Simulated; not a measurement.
Runs of the program on SnS. Symmetry: Cmmm, No. 65, orthorhombic system. The conventional cell has a = 3.709 Å, b = 5.301 Å, c = 5.194 Å, α = 90.00°, β = 90.00°, γ = 90.00°. Sn (site symmetry mmm) is surrounded by 4 S at 3.19 Å and 4 Sn at 3.23 Å. S (site symmetry mmm) is surrounded by 4 Sn at 3.19 Å and 4 S at 3.23 Å. The cell was built by a generator and needn't be a form met in nature.

| task | level | spin | cell | k mesh | smearing | points for each segment of the path | atoms under strain | gap on the mesh (eV) | pressure (GPa) | relaxed volume (Å³/atom) |
| --- | --- | --- | --- | --- | --- | --- | --- | --- | --- | --- |
| relaxation of cell and atoms | RPBE | off | relaxed | 9 × 9 × 5 | fermi-dirac 0.05 eV | - | - | none | 0.0 | 24.97 |
| band structure | revPBE | off | as given | 9 × 9 × 5 | fermi-dirac 0.05 eV | 14 | - | none | -4.6 | - |
| band structure | PBEsol | SOC, no magnetisation | as given | 7 × 7 × 4 | fermi-dirac 0.05 eV | 14 | - | none | (b) | - |
| single point | PBE | off | as given | 9 × 9 × 5 | gaussian 0.03 eV | - | - | none | -5.7 | - |
| relaxation of cell and atoms | revPBE+D3(BJ) | off | relaxed | 9 × 9 × 5 | fermi-dirac 0.05 eV | - | - | none | 0.0 | 20.94 |
| single point | PBE | off | as given | 9 × 9 × 5 | gaussian 0.012 eV | - | - | none | -5.7 | - |
| relaxation of cell and atoms | revPBE+D4 | off | relaxed | 9 × 9 × 5 | fermi-dirac 0.05 eV | - | - | none | 0.0 | 21.15 |
| elastic constants | LDA | off | as given | 7 × 7 × 4 | fermi-dirac 0.05 eV | - | relaxed | none | (a) | - |

Alike in all rows: potentials or basis built-in PAW; cutoff (eV) 420.

Task: Fill in the values left out.

Result: (a) -9.9; (b) -8.7.

Caveats: the PAW data sets come from PBE, with cores solved anew for the run's functional, which leaves a small shift of forces and pressure (some runs); the plane-wave basis is chosen anew once the cell has moved, so the energies of steps on either side of that aren't comparable (some runs); the volume moved by over 15 % (some runs); pairwise dispersion overbinds metals, which lowers pressure and volume (some runs); spin-orbit coupling is left out, which moves the levels of the heavy elements (some runs); the cell is more than 3 GPa from zero pressure, which shifts response properties (some runs); the elastic tensor has a negative eigenvalue, so either the cell is unstable as it stands or the mesh is too thin (some runs).

A k mesh can miss the band edges, and rows without SOC leave out spin-orbit coupling on Sn.

A gap of «none» marks a metal or a gap under the smearing width.

Wall time of the runs with 2 atoms in the input: PBE single point (2 runs), 1.5 to 2.1 s each; revPBE band structure, 1.9 s; PBEsol band structure with spin-orbit coupling, 11 s; RPBE cell relaxation, 15 s; LDA elastic-constant run, 19 s; revPBE+D4 cell relaxation, 34 s; revPBE+D3(BJ) cell relaxation, 42 s. They ran on 2 threads of Intel Xeon 6975P-C (Granite Rapids) or Intel Xeon Platinum 8259CL (Skylake/Cascade Lake). Launch command: `dft run input.yaml --threads 2 --pin off --max-ram 5632MiB --backend cpu --events-out ev --progress --plain --runs-dir out`. Each time covers all that its run computed. The hosts were shared with other jobs. The program was a development build.
